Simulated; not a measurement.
An input:

```yaml
crystal:
  lattice:
    - [-2.0208580385, 2.0208580385, 2.0208580385]
    - [2.0208580385, -2.0208580385, 2.0208580385]
    - [2.0208580385, 2.0208580385, -2.0208580385]
  atoms:
    - { symbol: "Y", position: [0.0, 0.0, 0.0] }
hamiltonian:
  xc: blyp
  pseudopotentials:
    kind: paw
    paw:
      "Y": "pseudopotentials/Y.paw"
basis:
  ecutwfc: 420
  fft_grid_basis: typed
kpoints:
  mp_grid: { grid: [11, 11, 11], shift: [0, 0, 0] }
magnetization:
  spin_polarized: false
scf:
  occupations: { method: fermi_dirac, width: 0.1 }
relax:
  max_steps: 60
  f_tol: 0.01
  cell: {}
output:
  write_density: true
  write_potential: true
  elf: true
  volumetric_format: npy
```

and its output:

```
Engine: dft, aarch64-unknown-linux-gnu
Pseudopotentials: kind: paw
Pseudopotential: Y, paw, valence charge 11, recommended cutoff 420 eV (normal) 
Functional definition: BLYP
  parameter beta = 0.0042
  parameter a = 0.04918
  parameter b = 0.132
  parameter c = 0.2533
  parameter d = 0.349
  exchange = b88_x(beta = beta)
  correlation = lyp_c(a = a, b = b, c = c, d = d)
Crystal: 1 atoms, lattice volume = 33.012 Å³
Basis set: ecut = 420 eV, 627 PW (Γ), exchange–correlation on 48×48×48 points (8 copies of the dense FFT grid, shifted against one another)
Bands: 10, of which v1, the nominal top of the filled ones, is band 6 counted from 1 (5 counted from 0)
Symmetry: 48 space group operations
Space group: Im-3m (ITA 229), of the structure as read, at distance tolerance 3.2e-5 Å
k-points: 56 of 1331
Non-local potential: Y, projectors of the file, l = 0: 3, l = 1: 2, l = 2: 2, l = 3: 1
PAW form: soft (Blöchl's): semilocal exchange-correlation on the pseudo side does not see the compensation charge
PAW frozen core: Y, regenerated for the run's functional, and the local potential with it (the file was generated under x = pbe(κ = 0.804, μ = 0.2195149727645171), c = pbe(β = 0.06672455060314922))
PAW one-centre angular grid: Y, 590 points (default); XC on 64 Gauss nodes
Initial density: superposition of atomic densities (neutral atoms: chi_scale 0, normalization atom), corrected by the library's trained network
Initial wavefunctions: pseudopotential atomic-orbital guess
Functional: x = b88, c = lyp
SCF iter   1: F=—  HF=-3861.095161 eV  |F-HF|=—  |Δ(HF+E_count)|=         —  Δρ=3.89e-3  dr2=5.92e-3  ethr=1.77e-3  ⟨swp⟩=5.1  Hψ=3216  notcnv=0
SCF iter   2: F=—  HF=-3861.094181 eV  |F-HF|=—  |Δ(HF+E_count)|=   9.81e-4  Δρ=2.33e-3  dr2=2.40e-3  ethr=5.39e-5  ⟨swp⟩=1.2  Hψ=1022  notcnv=0
SCF iter   3: F=—  HF=-3861.093847 eV  |F-HF|=—  |Δ(HF+E_count)|=   3.33e-4  Δρ=5.67e-4  dr2=6.58e-5  ethr=2.18e-5  ⟨swp⟩=2.3  Hψ=876  notcnv=0
SCF iter   4: F=—  HF=-3861.093869 eV  |F-HF|=—  |Δ(HF+E_count)|=   2.20e-5  Δρ=2.36e-4  dr2=1.77e-5  ethr=5.98e-7  ⟨swp⟩=2.0  Hψ=856  notcnv=0
SCF iter   5: F=—  HF=-3861.093864 eV  |F-HF|=—  |Δ(HF+E_count)|=   5.08e-6  Δρ=3.40e-5  dr2=3.22e-7  ethr=1.61e-7  ⟨swp⟩=2.1  Hψ=835  notcnv=0
...
Initial wavefunctions: pseudopotential atomic-orbital guess (no wavefunctions were taken with the density)
iter 1 solved again at ethr=7.81e-8 eV; its pass at ethr=3.10e-3 eV (dr2=8.59e-6 eV) is discarded
SCF iter   1: F=—  HF=-3861.096704 eV  |F-HF|=—  |Δ(HF+E_count)|=         —  Δρ=2.03e-5  dr2=2.30e-8  ethr=7.81e-8  ⟨swp⟩=3.0  Hψ=4938  notcnv=0
SCF iter   2: F=—  HF=-3861.096704 eV  |F-HF|=—  |Δ(HF+E_count)|=   3.29e-7  Δρ=1.09e-5  dr2=7.66e-9  ethr=2.09e-10  ⟨swp⟩=2.2  Hψ=806  notcnv=0
SCF iter   3: F=—  HF=-3861.096704 eV  |F-HF|=—  |Δ(HF+E_count)|=   1.54e-7  Δρ=1.18e-6  dr2=4.48e-10  ethr=6.97e-11  ⟨swp⟩=2.1  Hψ=868  notcnv=0
SCF iter   4: F=—  HF=-3861.096704 eV  |F-HF|=—  |Δ(HF+E_count)|=  7.52e-10  Δρ=4.01e-7  dr2=5.51e-11  ethr=4.07e-12  ⟨swp⟩=2.0  Hψ=659  notcnv=0
SCF iter   5: F=-3861.096704 eV  HF=-3861.096704 eV  |F-HF|=4.55e-13  |Δ(HF+E_count)|=  8.64e-11  Δρ=4.58e-8  dr2=4.58e-13  ethr=1.00e-12  ⟨swp⟩=5.7  Hψ=1973  notcnv=0
SCF 4 converged in 5 iterations: F = -3861.096704 eV  dr2 = 4.58e-13
relax step   4: F+E_penalty+E_count = -3861.09670401 eV  Δ(F+E_penalty+E_count) = -2.655e-5 eV  max|allowed force component| = 0.000e0 eV/Å  Δτ_max = 0.0000 Å  P = +0.003 GPa  Ω = 33.903 Å³  stress off target by 2.68e-3 GPa  SCF on the basis re-selected at this cell (its energy is not comparable with the rows above)  (5 SCF iters)
basis re-selected at this cell: Δ(F+E_penalty+E_count) = -2.655e-5 eV, ΔP = -0.001 GPa vs the last step (what re-selecting the basis moved, of the pressure what is left beyond the Pulay correction that the steps carried, after the strain that the cell walked since its last selection, with what the two solves' SCF thresholds leave and, on support functions, any second-order correction that the steps lacked; it is no measure of the basis error at this ecutwfc). This SCF's stress stands 2.68e-3 GPa from its target on what of the cell is left free (relax.cell.stress_tol is 5.00e-2 GPa) and its largest allowed force component is 0.00e0 eV/Å (relax.f_tol is 1.00e-2 eV/Å): within both
SCF converged after 5 iterations
Free energy (F): -3861.096704 eV
Harris-Foulkes:  -3861.096704 eV  (|F-HF|=4.55e-13)
Internal energy: -3861.013628 eV  (E = F + TS)
E sigma→0 (E₀):  -3861.055166 eV
Entropy (-TS):   -0.083076 eV (-83.076 meV/atom)
Fermi energy:    9.584912 eV
--- Per-component energies (eV) ---
  E_band       = -121.990361
  E_kinetic    = 304.575414
  E_local      = -627.226290  (includes V_loc(G=0)·N_el)
  E_nonlocal   = 50.602974
  E_hartree    = 199.265942
  E_xc         = -170.195770
  E_vxc        = -194.777868  (∫ρ·V_xc dr)
  E_paw        = -2840.624431  (= ΣΔE_a)
  E_vpaw       = -53.696475  (= ΣTr[D̂ρ^β])
  E_aug_tail   = 0.000003  (compensation charges beyond the density's cutoff)
  E_ewald      = -777.489047
  E_core_change = 0.077577  (= ΣΔE_core)
  E_smearing   = -0.083076  (= −TS)
  E_closure    = 0.000000  (closes the sum)
  Σ components = -3861.096704   (vs F -3861.096704, Δ=0.00e0)
--- Forces (eV/Å), atoms counted from 1 ---
  atom   1  Y      0.00000000    -0.00000000    -0.00000000
  max |Σ_I F_I| component: 1.46e-32 eV/Å
--- Stress (GPa, compression-positive) ---
        0.002677      -0.000000      -0.000000
       -0.000000       0.002677      -0.000000
        0.000000       0.000000       0.002677
  P = ⅓ Tr σ = 0.0027 GPa (0.027 kbar)
--- Band table (eV; the first three rows and the last of 56) ---
  k-point 0: bands = ["-33.4197", "-13.1479", "-13.1479", "-13.1479", "4.9381", "11.1273", "11.1273", "11.1273", "12.9152", "12.9152"]
  k-point 1: bands = ["-33.4151", "-13.1888", "-13.1608", "-13.1481", "5.1445", "10.9843", "11.0581", "11.3248", "12.7165", "12.9159"]
  k-point 2: bands = ["-33.4027", "-13.2965", "-13.1951", "-13.1485", "5.7229", "10.6379", "10.7360", "11.9020", "12.5286", "12.9464"]
  k-point 55: bands = ["-33.3198", "-13.4911", "-13.4839", "-13.4839", "8.2341", "8.2378", "13.7735", "13.7735", "14.4168", "14.6531"]
--- Relaxed structure (3 steps of the walk, 3 accepted, 1 SCFs on fresh bases) ---
  F+E_penalty+E_count = -3861.09670401 eV   max|allowed force component| = 0.000e0 eV/Å   (the final SCF, on the basis selected at the relaxed cell)
  cell:  # Å, volume = 33.9030 Å³
    - [-2.0388853945696046, 2.0388853945696046, 2.0388853945696046]
    - [2.0388853945696046, -2.0388853945696046, 2.0388853945696046]
    - [2.0388853945696046, 2.0388853945696046, -2.0388853945696046]
  atoms:
    - { symbol: Y, position: [0.0, 0.0, 0.0] }
```

Command:

```sh
dft run input.yaml --threads 2 --pin off --max-ram 5120MiB --backend cpu --events-out ev --progress --plain --runs-dir out
```

On 2 threads of Arm Neoverse V1 (shared host) this took about 2.1 s of wall time and 4 s of CPU time.
